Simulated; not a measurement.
Bi6P4PbO20 — ²⁰⁹Bi NMR of the central transition

Cell: a refined structure from the COD, its atoms then relaxed with PBE in this cell.

Space group P-1 (No. 2); a = 7.0290, b = 7.6270, c = 9.2680 Å, α = 107.30°, β = 93.40°, γ = 112.07°.

| site | Wyckoff | site symmetry | x | y | z |
| --- | --- | --- | --- | --- | --- |
| Bi1 | 2i | 1 | 0.6696 | 0.3748 | 0.4932 |
| Bi3 | 2i | 1 | 0.4371 | 0.2888 | 0.0865 |
| Bi5 | 2i | 1 | 0.1917 | 0.1948 | 0.6731 |
| P7 | 2i | 1 | 0.0480 | 0.7698 | 0.7561 |
| P9 | 2i | 1 | 0.3490 | 0.9026 | 0.2597 |
| Pb | 1c | -1 | 0.0000 | 0.5000 | 0.0000 |
| O12 | 2i | 1 | 0.5565 | 0.5306 | 0.3650 |
| O14 | 2i | 1 | 0.1343 | 0.7647 | 0.2837 |
| O16 | 2i | 1 | 0.2144 | 0.6803 | 0.7588 |
| O18 | 2i | 1 | 0.3232 | 0.4064 | 0.9020 |
| O20 | 2i | 1 | 0.8720 | 0.6680 | 0.8365 |
| O22 | 2i | 1 | 0.3555 | 0.8340 | 0.0857 |
| O24 | 2i | 1 | 0.3745 | 0.1251 | 0.3166 |
| O26 | 2i | 1 | 0.9578 | 0.7152 | 0.5824 |
| O28 | 2i | 1 | 0.5245 | 0.8835 | 0.3564 |
| O30 | 2i | 1 | 0.1457 | 0.0027 | 0.8360 |

One atom of each set is listed.

Method: Kohn–Sham DFT, r2SCAN, plane waves and PAW, scalar-relativistic, 500 eV cutoff, Γ-centred 3×3×3 k-points, Fermi–Dirac smearing 0.02 eV.

²⁰⁹Bi has I = 9/2 and Q = -516.0 mb (Pyykkö 2018); at 21.1 T its Larmor frequency is ν₀ = 146.9 MHz (from the bare nuclear moment; shielding lowers the observed one by a per cent or two). Only the quadrupole interaction is simulated: positions count from each site's isotropic chemical shift, and shift anisotropy, dipolar and J coupling are left out.

**Question.** Give C_Q, η, the quadrupolar product P_Q = |C_Q|(1 + η²/3)^½, the second-order isotropic shift and the breadth of the pattern (static powder) for each Bi site.

**Answer.** 

```
site                             first shell  C_Q (MHz)     η  P_Q (MHz)  δ_QIS (ppm)  breadth (kHz)
 Bi1  5 O at 2.21–2.49 Å; also 1 O at 2.74 Å        497  0.24        502       -16203          14742
 Bi3                      8 O at 2.27–2.75 Å        381  0.27        386        -9593           8909
 Bi5                      5 O at 2.14–2.46 Å        693  0.49        720       -33328          33964
```

δ_QIS = −(ν_Q²/30ν₀²)[I(I+1) − 3/4](1 + η²/3) × 10⁶ ppm with ν_Q = 3|C_Q|/[2I(2I−1)]; it falls as 1/B₀² in ppm, and the breadth as 1/B₀ in kHz.

With ν_Q/ν₀ up to 0.20, terms beyond second order are no longer negligible.

The largest force is 0.6 eV/Å, so the atoms aren't at the calculated equilibrium and relaxing them would move these values. Spin–orbit coupling is left out, which by the program's warning shifts gradients at and beside heavy atoms such as Bi by some per cent, and by up to a factor of two. Newer work puts Q(²⁰⁹Bi) near −420 mb, which would lower these couplings by about a fifth.

Time and hardware: the run behind this (31 atoms in its input) took 4.1 min (wall time) on one thread of Arm Neoverse V1. Launch command: `dft run input.yaml --threads 1 --pin off --max-ram 3072MiB --backend cpu --events-out ev --progress --plain --runs-dir out`. The host was shared, so the time is rough. The program was a development build.
